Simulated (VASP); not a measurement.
Here is a VASP 6.6.1 calculation.

INCAR

```
PREC = Accurate
ENCUT = 520
EDIFF = 1E-8
ISMEAR = -1
SIGMA = 0.05
LREAL = F
LASPH = T
NELM = 100
ALGO = Fast
ISIF = 2
LWAVE = F
LCHARG = F
GGA = PE
LEFG = T
NBANDS = 14
```

The input KPOINTS:

```
Automatic mesh
0
Gamma
  12 12 12
```

Contents of POSCAR:

```
HfSi
1.0
    0.0000000000      3.0489592352      3.0489592352
    3.0489592352      0.0000000000      3.0489592352
    3.0489592352      3.0489592352      0.0000000000
Hf Si
1 1
Direct
    0.0000000000      0.0000000000      0.0000000000
    0.2500000000      0.2500000000      0.2500000000
```

Potentials or basis: VASP PAW PBE potentials, release 64 (Hf_pv, Si).

Run with:

```bash
$ cat potpaw_PBE.64/Hf_pv/POTCAR potpaw_PBE.64/Si/POTCAR > POTCAR
$ mpirun -np 1 vasp_std > vasp.out
```

Question: Estimate the band gap on the k mesh.

Answer: 0.14 eV, direct.

Question: What does it give for the pressure?

Answer: -1.4 GPa.

Electric field gradients, principal values (V/Å²):
```csv
atom,Vxx,Vyy,Vzz
1 Hf,0.000,0.000,-0.001
2 Si,0.000,0.000,0.000
```

Caveat: spin-orbit coupling is left out, which moves the levels of the heavy elements. A k mesh can miss the band edges.

Time and hardware: the VASP run behind this (2 atoms in its input) took 55 s (wall time) on one MPI rank of Intel Xeon Platinum 8488C (Sapphire Rapids). The host was shared with other jobs.
